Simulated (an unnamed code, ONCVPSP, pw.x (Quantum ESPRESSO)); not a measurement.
## silicon: does the ONCV potential hold in the solid?

| Item | Value |
| --- | --- |
| Element | Si (Z = 14) |
| Generator | ONCVPSP 4.0.1 |
| Type | optimised norm-conserving Vanderbilt (ONCV) |
| Functional | PBEsol |
| Relativity | scalar-relativistic |
| Frozen core | [Ne] |
| Valence charge | 4 |
| Reference configuration | 3s2 3p2 |
| Partial waves | 3s: rc 1.65 bohr, ncon 4, nbas 9, qcut 3.8 1/bohr, 2 projectors, debl 2.7 Ha; 3p: rc 2.20 bohr, ncon 4, nbas 8, qcut 3.1 1/bohr, 1 projector; d scattering state at 0.1 Ha: rc 2.05 bohr, ncon 4, nbas 8, qcut 4.4 1/bohr, 2 projectors, debl 3.7 Ha |
| Local potential | polynomial inside 1.30 bohr (lpopt 5, dvloc0 1 Ha) |
| Core correction | Teter function fitted to the true core (icmod 2), fcfact 0.75 |

Atomic tests: cutoffs needed: 7.6 Ha and 41 Ha (the cutoffs (Ha) at which the residual kinetic energy of the hardest occupied pseudo-wave falls to 1 and 0.1 mHa per electron) The cutoffs count occupied waves only; projector 2 of the d channel, the hardest unoccupied one, needs 65 Ha at the loose tolerance.; ghost test: no bound ghost flagged; GHOST(+) flagged for s at 127.2 eV; largest excitation error: +54 meV (all-electron minus pseudo) for 3s1 3p0, out of 4 test configurations.

Crystal test: diamond Si in pw.x 7.5, no spin, 9³ k-points, Fermi–Dirac smearing 0.01 Ry, cutoffs 95/380 Ry. The reference is all-electron LAPW (unnamed code) with the same functional, mesh and smearing; V0 and B0 come from Birch–Murnaghan fits to the pressures at five volumes. Errors are pseudo minus all-electron; Δ is the rms difference of the E(V) curves that follow from these fits, minima aligned, over ±6 % about the mean V0. Mesh and smearing are coarse, so the numbers serve the comparison and aren't converged zero-temperature values; the lattice is a test structure that the element need not adopt.

| V (Å³/atom) | P all-electron (GPa) | P pseudo (GPa) |
| --- | --- | --- |
| 19.005 | 5.52 | 4.66 |
| 19.505 | 2.66 | 1.88 |
| 20.005 | 0.14 | -0.56 |
| 20.505 | -2.06 | -2.71 |
| 21.005 | -4.00 | -4.58 |

All-electron: a0 = 5.432 Å (V0 = 20.04 Å³/atom), B0 = 93.4 GPa.

Pseudopotential: mean pressure error (GPa): -0.72; a0 (Å): 5.418; a0 error (%): -0.25; B0 error (%): +0.4; Δ (meV/atom): 3.1.

At the middle volume, how do free energy and pressure move when the wave cutoff is lowered (ecutrho kept at four times it)?

```
cutoff (Ry)  shift of F (meV/atom)  shift of P (GPa)
         43                   +7.8             +0.05
         57                   +3.9             -0.01
         76                   +1.9             +0.04
```

Input at the middle volume:

```
&control
  calculation='scf', prefix='x', pseudo_dir='./', outdir='./tmp', tstress=.true., disk_io='none'
/
&system
  ibrav=0, nat=2, ntyp=1, ecutwfc=95, ecutrho=380, nbnd=11,
  occupations='smearing', smearing='fd', degauss=0.01
/
&electrons
  conv_thr=1e-09, mixing_beta=0.4, electron_maxstep=70
/
ATOMIC_SPECIES
Si 1.0 Si.UPF
CELL_PARAMETERS angstrom
  0.00000000 2.71464380 2.71464380
  2.71464380 0.00000000 2.71464380
  2.71464380 2.71464380 0.00000000
ATOMIC_POSITIONS crystal
Si 0.0000 0.0000 0.0000
Si 0.2500 0.2500 0.2500
K_POINTS automatic
9 9 9 0 0 0
```

```bash
pw.x < Si.scf.in > Si.scf.out
```

Lines of the output:

```
Message from routine setup:
     using ibrav=0 with symmetry is DISCOURAGED, use correct ibrav instead
     lattice parameter (alat)  =       7.2548  a.u.
     unit-cell volume          =     270.0009 (a.u.)^3
     number of electrons       =         8.00
     number of Kohn-Sham states=           11
     kinetic-energy cutoff     =      95.0000  Ry
     charge density cutoff     =     380.0000  Ry
     scf convergence threshold =      1.0E-09
     Exchange-correlation= PBESOL
     number of k points=    35  Fermi-Dirac smearing, width (Ry)=  0.0100
     iteration #  1     ecut=    95.00 Ry     beta= 0.40
     total energy              =     -21.22153581 Ry
     estimated scf accuracy    <       0.05614597 Ry
     iteration #  2     ecut=    95.00 Ry     beta= 0.40
     total energy              =     -21.21799673 Ry
     estimated scf accuracy    <       0.01497014 Ry
     iteration #  3     ecut=    95.00 Ry     beta= 0.40
     total energy              =     -21.21876306 Ry
     estimated scf accuracy    <       0.00021544 Ry
     iteration #  4     ecut=    95.00 Ry     beta= 0.40
     c_bands:  1 eigenvalues not converged
     total energy              =     -21.21878205 Ry
     estimated scf accuracy    <       0.00000077 Ry
     iteration #  5     ecut=    95.00 Ry     beta= 0.40
     total energy              =     -21.21878256 Ry
     estimated scf accuracy    <       0.00000008 Ry
     iteration #  6     ecut=    95.00 Ry     beta= 0.40
     total energy              =     -21.21878257 Ry
     estimated scf accuracy    <          3.6E-09 Ry
     iteration #  7     ecut=    95.00 Ry     beta= 0.40
     the Fermi energy is     6.3779 ev
!    total energy              =     -21.21878257 Ry
     estimated scf accuracy    <          2.2E-10 Ry
     smearing contrib. (-TS)   =      -0.00035279 Ry
     The total energy is F=E-TS. E is the sum of the following terms:
     one-electron contribution =       5.02908116 Ry
     hartree contribution      =       1.07580731 Ry
     xc contribution           =     -10.52217026 Ry
     ewald contribution        =     -16.80114799 Ry
     convergence has been achieved in   7 iterations
          total   stress  (Ry/bohr**3)                   (kbar)     P=       -5.64
     Message from routine punch:
     Nothing written, as per user request (disk_io='none')
```

The run at the middle volume (35 k-points, 7 iterations) took about 23 s on one core of a shared host (Intel(R) Xeon(R) Processor @ 2.60GHz, 24 threads, 32 GiB, load 6).
